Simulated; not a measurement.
All numbers below come from DFT PBE, scalar-relativistic, plane waves, PAW. Several structures of ScSi2O3 were relaxed, and the powder pattern of one of them was computed from 10° to 70° in 2θ (λ = 1.5406 Å; lines under 1 % are left out).

Cu Kα1 powder pattern (kinematic, no thermal factors).
| 2θ (°) | relative intensity |
| --- | --- |
| 11.21 | 20 |
| 22.53 | 100 |
| 27.79 | 11 |
| 30.05 | 65 |
| 34.08 | 28 |
| 36.07 | 53 |
| 39.71 | 39 |
| 41.39 | 27 |
| 44.52 | 17 |
| 45.99 | 1 |
| 46.13 | 6 |
| 53.30 | 72 |
| 54.59 | 5 |
| 57.41 | 35 |
| 58.46 | 4 |
| 62.35 | 6 |
| 62.47 | 15 |
| 64.96 | 2 |
| 65.94 | 6 |
| 66.17 | 13 |
| 68.48 | 13 |
| 69.70 | 15 |

Question: Which structure gives it?
A.

```cif
data_structure
_symmetry_space_group_name_H-M 'P4mm'
_symmetry_Int_Tables_number 99
_cell_length_a 3.2073
_cell_length_b 3.2073
_cell_length_c 7.8872
_cell_angle_alpha 90.000
_cell_angle_beta 90.000
_cell_angle_gamma 90.000
_cell_volume 81.13
loop_
_atom_site_label
_atom_site_type_symbol
_atom_site_symmetry_multiplicity
_atom_site_Wyckoff_symbol
_atom_site_fract_x
_atom_site_fract_y
_atom_site_fract_z
_atom_site_occupancy
Sc1 Sc 1 a 0.00000 0.00000 0.48480 1
Si1 Si 1 b 0.50000 0.50000 0.86465 1
Si2 Si 1 a 0.00000 0.00000 0.13257 1
O1 O 2 c 0.50000 0.00000 0.02200 1
O2 O 1 b 0.50000 0.50000 0.47399 1
```

B.

```cif
data_structure
_symmetry_space_group_name_H-M 'P-62m'
_symmetry_Int_Tables_number 189
_cell_length_a 5.7566
_cell_length_b 5.7566
_cell_length_c 2.8010
_cell_angle_alpha 90.000
_cell_angle_beta 90.000
_cell_angle_gamma 120.000
_cell_volume 80.38
loop_
_atom_site_label
_atom_site_type_symbol
_atom_site_symmetry_multiplicity
_atom_site_Wyckoff_symbol
_atom_site_fract_x
_atom_site_fract_y
_atom_site_fract_z
_atom_site_occupancy
Sc1 Sc 1 b 0.00000 0.00000 0.50000 1
Si1 Si 2 d 0.33333 0.66667 0.50000 1
O1 O 3 g 0.35294 0.00000 0.50000 1
```

C.

```cif
data_structure
_symmetry_space_group_name_H-M 'P6_3/mmc'
_symmetry_Int_Tables_number 194
_cell_length_a 5.1129
_cell_length_b 5.1129
_cell_length_c 6.7463
_cell_angle_alpha 90.000
_cell_angle_beta 90.000
_cell_angle_gamma 120.000
_cell_volume 152.73
loop_
_atom_site_label
_atom_site_type_symbol
_atom_site_symmetry_multiplicity
_atom_site_Wyckoff_symbol
_atom_site_fract_x
_atom_site_fract_y
_atom_site_fract_z
_atom_site_occupancy
Sc1 Sc 2 a 0.00000 0.00000 0.00000 1
Si1 Si 4 f 0.66667 0.33333 0.07648 1
O1 O 6 h 0.17454 0.34909 0.75000 1
```

Answer: A. Its strongest line, at 2θ = 22.53°, has d = λ/(2 sin θ) = 3.944 Å and is the (0 0 2) reflection of the conventional P4mm cell with a = 3.207 Å, c = 7.887 Å. The others have their strongest lines at 31.0° (B); 24.0° (C).

The cells needn't be stable.
